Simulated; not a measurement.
Calculated ¹⁷O NMR of the central transition for CaMgAsO4F at a changed volume

Cell: a structure deposited in the COD, relaxed with r2SCAN at fixed cell and then changed (volume scaled by 1.03, ions relaxed).

Space group C2/c (No. 15); a = 6.7542, b = 9.0326, c = 7.1143 Å, β = 113.15°.

| site | Wyckoff | site symmetry | x | y | z |
| --- | --- | --- | --- | --- | --- |
| Ca | 4e | 2 | 0.5000 | 0.1685 | 0.7500 |
| Mg | 4a | -1 | 0.5000 | 0.5000 | 0.5000 |
| As | 4e | 2 | 0.5000 | 0.8222 | 0.7500 |
| O7 | 8f | 1 | 0.6787 | 0.9385 | 0.9192 |
| O9 | 8f | 1 | 0.3889 | 0.2839 | 0.3803 |
| F | 4e | 2 | 0.5000 | 0.4186 | 0.7500 |

One atom of each set is listed; the run and its k-mesh use a cell of 16 atoms with edges of 5.64, 5.64, 7.11 Å.

All values are calculated (DFT, r2SCAN, plane waves and PAW, scalar-relativistic, 500 eV cutoff, Γ-centred 4×4×4 k-points, Fermi–Dirac smearing 0.02 eV), not measured.

¹⁷O has I = 5/2 and Q = -25.58 mb (Pyykkö 2018); at 14.1 T its Larmor frequency is ν₀ = 81.4 MHz. Only the quadrupole interaction is simulated: positions count from each site's isotropic chemical shift, and J coupling is left out, as are shift anisotropy and dipolar coupling, which fast spinning averages.

(1) Simulate the second-order pattern (fast magic-angle spinning, Gaussian broadening 0.4 kHz) of site O7 (1 As at 1.69 Å, 1 Mg at 2.09 Å, angle 137°; also 2 Ca at 2.47–3.19 Å).

## Answers

(1) The calculation gives C_Q = -7.64 MHz and η = 0.03, so ν_Q = 1.15 MHz and the centre of gravity lies at -52.8 ppm (-4.30 kHz).

offset (kHz), height and a bar:
```
   -11.12          0 
   -10.68          3 #
   -10.24          5 ##
    -9.80          6 ##
    -9.35          6 ##
    -8.91          6 ##
    -8.47          6 ##
    -8.02          6 ##
    -7.58          7 ##
    -7.14         12 ####
    -6.70         72 ######################
    -6.25         66 ####################
    -5.81         48 ##############
    -5.37         42 #############
    -4.93         40 ############
    -4.48         39 ############
    -4.04         39 ############
    -3.60         41 ############
    -3.15         44 #############
    -2.71         50 ###############
    -2.27         62 ###################
    -1.83        100 ##############################
    -1.38         54 ################
    -0.94          1
```

At O7 V_zz points along the shorter of its two bonds, to As (within 4°).

The relaxation (4 steps) took 82 s of wall time (5.2 min of CPU time) and 1.5 GiB at its peak, on 4 threads of Arm Neoverse V1 (aarch64; 8 cores open to the job, memory cap 8.0 GiB, no GPU), a shared host with a load of 0.9 a core.
